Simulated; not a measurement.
This MgZn₅Te₆ structure is the end of a relaxation. The cell was found from a structure generator's guess, not taken from experiment.

Method: DFT PBE, scalar-relativistic, plane waves, PAW. Cutoff 420 eV, Γ-centred mesh, Gaussian smearing, no spin polarisation.

```xyz
12
Lattice="4.0985 0.0000 0.0000 0.0000 4.0985 0.0000 0.0000 0.0000 17.5193" Properties=species:S:1:pos:R:3 pbc="T T T"
Mg    0.0000    0.0000    0.0000
Zn    0.0000    0.0000   11.6415
Zn    2.0492    2.0492   14.5513
Zn    2.0492    2.0492    2.9680
Zn    0.0000    0.0000    5.8778
Zn    2.0492    2.0492    8.7597
Te    0.0000    0.0000   14.5209
Te    2.0492    2.0492    0.0000
Te    0.0000    0.0000    2.9984
Te    2.0492    2.0492    5.8935
Te    0.0000    0.0000    8.7597
Te    2.0492    2.0492   11.6258
```

Formation energies are uncorrected and refer to the elements' standard structures at the same level.

(1) Find its symmetry and describe it.

(2) What is its formation energy per atom?

(3) Is it a metal?

## Answers

(1) P4/mmm (No. 123), with Mg and Zn ordered on rock salt sites. Conventional cell: a = 4.098 Å, c = 17.519 Å. Around Mg lie 6 Te at 2.90–3.00 Å; Zn on a site of symmetry 4mm is surrounded by 6 Te at 2.88–2.90 Å; Zn on a second site of symmetry 4mm is surrounded by 6 Te at 2.90–2.97 Å; Te on a site of symmetry 4mm has 5 Zn at 2.88–2.90 Å and 1 Mg at 3.00 Å; 4 more sites not described.

(2) −0.27 eV/atom. A negative formation energy is needed for stability but isn't enough: competing phases decide.

(3) Yes, bands cross the Fermi level on the 10×10×2 mesh.

The last run used a 10×10×2 mesh (in the run's order of axes) for its 12-atom cell and Gaussian smearing of 0.10 eV. These runs have no spin–orbit coupling, which can matter for Te. The reference form of Te is held partly by dispersion forces, which this level lacks. Symmetry constrained the relaxation, so the result can be a saddle point.

Wall times with 12 atoms in the input, where recorded: PBE single point, 6.5 s; PBE cell relaxation, 4.2 min. They ran on one thread of Intel Xeon 6975P-C (Granite Rapids). Launch command: `dft run input.yaml --threads 1 --pin off --max-ram 2560MiB --backend cpu --events-out ev --progress --plain --runs-dir out`. This isn't a like-for-like benchmark. The hosts were shared, and the program was a development build.
